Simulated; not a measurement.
Method: DFT PBE, scalar-relativistic, plane waves, PAW. Settings: cutoff 420 eV, Γ-centred meshes spaced at most about 0.3 Å⁻¹, and about 0.25 Å⁻¹ or finer for metals (2π included), Gaussian smearing. No spin polarisation in the final relaxations.

Each of these unrelaxed guesses is relaxed in cell and atoms within its symmetry. A guess keeps its type if space group and coordination stay and the shape of the cell changes little (axis ratios within about 15 %, angles within 6°); the volume may change.

1. Zr2Br

Space group C222 (No. 21). a = 3.107 Å, b = 5.380 Å, c = 7.285 Å, α = 90.00°, β = 90.00°, γ = 90.00°
| atom | site | symmetry | x | y | z |
| --- | --- | --- | --- | --- | --- |
| Zr | 4k | ..2 | 0.2500 | 0.2500 | 0.3400 |
| Br | 2a | 222 | 0.0000 | 0.0000 | 0.0000 |

2. Ca3SiN

Space group P4mm (No. 99). a = 4.189 Å, b = 4.189 Å, c = 4.509 Å, α = 90.00°, β = 90.00°, γ = 90.00°
```
atom  site  symmetry       x       y       z
  Ca    1b       4mm  0.5000  0.5000  0.9509
  Ca    2c      2mm. 0.5000  0.0000  0.4742
  Si    1b       4mm  0.5000  0.5000  0.5251
   N    1a       4mm  0.0000  0.0000  0.0000
```

3. TiW3C4

Space group Pm-3m (No. 221). a = 4.898 Å, b = 4.898 Å, c = 4.898 Å, α = 90.00°, β = 90.00°, γ = 90.00°
| atom | site | symmetry | x | y | z |
| --- | --- | --- | --- | --- | --- |
| Ti | 1a | m-3m | 0.0000 | 0.0000 | 0.0000 |
| W | 3c | 4/mm.m | 0.5000 | 0.0000 | 0.5000 |
| C | 3d | 4/mm.m | 0.0000 | 0.5000 | 0.0000 |
| C | 1b | m-3m | 0.5000 | 0.5000 | 0.5000 |

Question: Which keep their type?

Answer: Guess 3 keeps its type.

```csv
guess,kept,start group,end group,V start (Å³/atom),V end,"b/a and c/a, end over start",nearest neighbours start,nearest neighbours end
1,no,C222,P-4m2,20.3,24.8,-,"Br 10, Zr 10","Br 8, Zr 10"
2,no,P4mm,P4mm,15.8,30.2,"1.00, 1.56","Ca 1/2, N 12, Si 5","Ca 1/2, N 4, Si 5"
3,yes,Pm-3m,Pm-3m,14.7,10.4,"1.00, 1.00","C 6, Ti 6, W 6","C 6, Ti 6, W 6"
```

Neighbours count within 15 % of an atom's shortest distance; end groups are read at 0.02 Å (0.05 Å in metals).

These runs have no spin–orbit coupling, which can matter for W. In Zr2Br P-4m2 an odd number of electrons in the primitive cell allows no gap without spin; a larger cell or a magnetic state could open one. Cells relaxed within their symmetry can be saddle points.

In counts of neighbours, a slash parts the counts of unlike sites.

Cost: 3 of the runs behind this (PBE cell relaxation; inputs of 3 to 8 atoms) needed 43 s to 5 min of wall time each, on one thread of Arm Neoverse V1 or Arm Neoverse V2. Launch command: `dft run input.yaml --threads 1 --pin off --max-ram 2560MiB --backend cpu --events-out ev --progress --plain --runs-dir out`. The hosts were shared with other jobs. The program was a development build.
